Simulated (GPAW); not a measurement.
Set up this calculation in GPAW 26.7.0, as an ASE script.

```yaml
Task: single point
Functional: PBE
Potentials_or_basis: GPAW PAW data sets (gpaw-data 1.2.1)
Cutoff: 800 eV
Basis: pw
k_mesh: 7 × 7 × 7
Occupations: gaussian, width 0.05 eV
Spin: collinear spin, random start
Starting_moments: "[-0.43, 0.0] μB"
Maxiter: 150
```

The structure of CeO lies in CeO.xyz:

```xyz
2
Lattice="0.0000000000 2.4259607300 2.4259607300 2.4259607300 0.0000000000 2.4259607300 2.4259607300 2.4259607300 0.0000000000" Properties=species:S:1:pos:R:3 pbc="T T T"
Ce     2.4259607300      2.4259607300      2.4259607300
O      0.0000000000      0.0000000000      0.0000000000
```

The cell comes from a database or a generator and needn't be the stable form of this composition.

These files were run (other wordings do the same):

run.py

```python
from ase.dft.bandgap import bandgap
from ase.io import read, write
from ase.units import GPa
from gpaw import GPAW, PW

atoms = read('CeO.xyz')
atoms.set_initial_magnetic_moments([-0.43, 0.0])

calc = GPAW(mode=PW(800),
            xc='PBE',
            kpts={'size': (7, 7, 7), 'gamma': True},
            occupations={'name': 'methfessel-paxton', 'order': 0, 'width': 0.05},
            nbands=22,
            convergence={'density': 1e-05, 'energy': 1e-05},
            maxiter=150,
            txt='gpaw.txt')
atoms.calc = calc
energy = atoms.get_potential_energy()
forces = atoms.get_forces()
stress = atoms.get_stress()
calc.write('gs.gpw')
write('result.traj', atoms)
print(f'Energy: {energy:.6f} eV')
print('Forces (eV/A):')
print(forces.round(4))
print('Stress (GPa):', (stress / GPa).round(3))
print('Moments:', calc.get_magnetic_moments().round(3))
print('Fermi level:', round(calc.get_fermi_level(), 4), 'eV')
print(f'Gap: {bandgap(calc)[0]:.4f} eV, direct: {bandgap(calc, direct=True)[0]:.4f} eV')
```

Potentials or basis: GPAW PAW data sets (gpaw-data 1.2.1), pw.

The run is started by

```bash
$ OMP_NUM_THREADS=1 python run.py
```

Results of the run:

| Property | Result |
| --- | --- |
| Pressure | 14.8 GPa |
| Band gap on the k mesh | none (metal or under the smearing width) |
| Net moment | 0.00 μB per cell |

Caveat: one-centre terms of the f shell are cut off; the magnetic or orbital state may not be the lowest; spin-orbit coupling is left out, which moves the levels of the heavy elements; without U or exact exchange the f levels are misplaced, which can close gaps and shift moments and volumes.

Wall time 36 s on 1 thread of Arm Neoverse V2, with other jobs on the host, peak memory 0.21 GiB.
